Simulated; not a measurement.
# ZnS (P6_3mc): phonon calculation by linear response, by script

What are the phonon frequencies of ZnS (P6_3mc)? Wanted for ZnS (P6_3mc): a phonon calculation by linear response.

All numbers are computed with an electronic-structure code through its Python package. Level of theory: DFT PBEsol, plane waves, PAW.

**1. The structure**

Symmetry: P6_3mc, No. 186, hexagonal system. Conventional cell: a = 3.811 Å, b = 3.811 Å, c = 6.234 Å, α = 90.00°, β = 90.00°, γ = 120.00°. Zn (site symmetry 3m) is surrounded by 4 S at 2.31 to 2.40 Å. Around S (site symmetry 3m) lie 4 Zn at 2.31 to 2.40 Å.

Input file POSCAR:

```text
ZnS
1.0
   3.81100000    0.00000000    0.00000000
  -1.90550000    3.30042281    0.00000000
   0.00000000    0.00000000    6.23400000
Zn S
2 2
Direct
   0.33333333    0.66666667    0.00000000
   0.66666667    0.33333333    0.50000000
   0.33333333    0.66666667    0.38500000
   0.66666667    0.33333333    0.88500000
```

**2. The script**

Input file zns.py:

```python
# -*- coding: utf-8 -*-
"""DFPT phonons of ZnS."""

from pathlib import Path
import warnings

import dft as az
from ase.io import read
import numpy as np

SMEARING = "fixed"
KMESH = (6, 6, 4)

warnings.simplefilter("ignore", az.DeckWarning)

atoms = read("POSCAR", format="vasp")
structure = az.Crystal.from_ase(atoms)

job = (
    structure.calculation()
    .functional(az.Functional.PBESOL)
    .occupations(SMEARING)
    .kpoints(*KMESH)
    .phonons("dfpt")
)
outcome = job.run(runs_dir="runs")
ph = outcome.phonons

print("Gamma modes (1/cm):", " ".join(f"{w:.1f}" for w in ph.gamma_omega_inv_cm))
print("in meV:", " ".join(f"{w * 0.1239842:.2f}" for w in ph.gamma_omega_inv_cm))
```

**3. The calls as engine input**

The package turns the script's settings into the engine's input:

```yaml
crystal:
  lattice:
    - [3.811, 0.0, 0.0]
    - [-1.9055, 3.30042281, 0.0]
    - [0.0, 0.0, 6.234]
  atoms:
    - { symbol: Zn, position: [0.3333333299999999, 0.66666667, 0.0] }
    - { symbol: Zn, position: [0.66666667, 0.33333333, 0.5] }
    - { symbol: S, position: [0.3333333299999999, 0.66666667, 0.385] }
    - { symbol: S, position: [0.66666667, 0.33333333, 0.8849999999999999] }
kpoints:
  mp_grid:
    grid: [6, 6, 4]
hamiltonian:
  xc: pbesol
scf:
  occupations:
    method: fixed
phonons:
  method: dfpt
```

**4. The run**

Run with:

```
python zns.py
```

Q: Predict the main results. Wanted: free energy; gap on the mesh; highest frequency.

The runs gave:

| quantity | value |
| --- | --- |
| free energy | -8334.8395 eV (-2083.7099 eV/atom) |
| gap on the mesh | 2.11 eV |
| highest frequency | 304 cm⁻¹ |
| imaginary modes at these points | none |

The long-range field of a polar crystal is left out, so longitudinal optical modes near Γ lie too low. All modes computed here are real. Only Γ is listed, so instabilities elsewhere in the zone are not shown. The highest lies at 304 cm⁻¹ (9.1 THz). On the mesh the gap is 2.11 eV; the true edges may lie between its points. A measured gap of ZnS is 3.911 eV (direct; 4 K; a printed reference work, monograph); the calculated 2.11 eV misses it by -46.1 %. Semilocal functionals underestimate gaps, which is the main cause of such a shortfall; excitons and temperature, left out, lower measured gaps and so can't explain it. The cell isn't relaxed first, so the values belong to this volume. No non-analytic term is added, so at the zone centre the longitudinal optical modes of a polar crystal aren't split off. The structure is taken as given; imaginary modes can come from an unrelaxed or unstable start.

**Sources of the measured values.**

From a printed reference work, monograph, for a bulk crystal of ZnS at 4 K: band gap 3.911 eV (direct).

Run times: of two timed runs behind this (inputs of 4 atoms), the shorter needed 42 s of wall time and the longer 43 s, on one thread of Arm Neoverse V2. The hosts were shared with other jobs. The program was a development build.
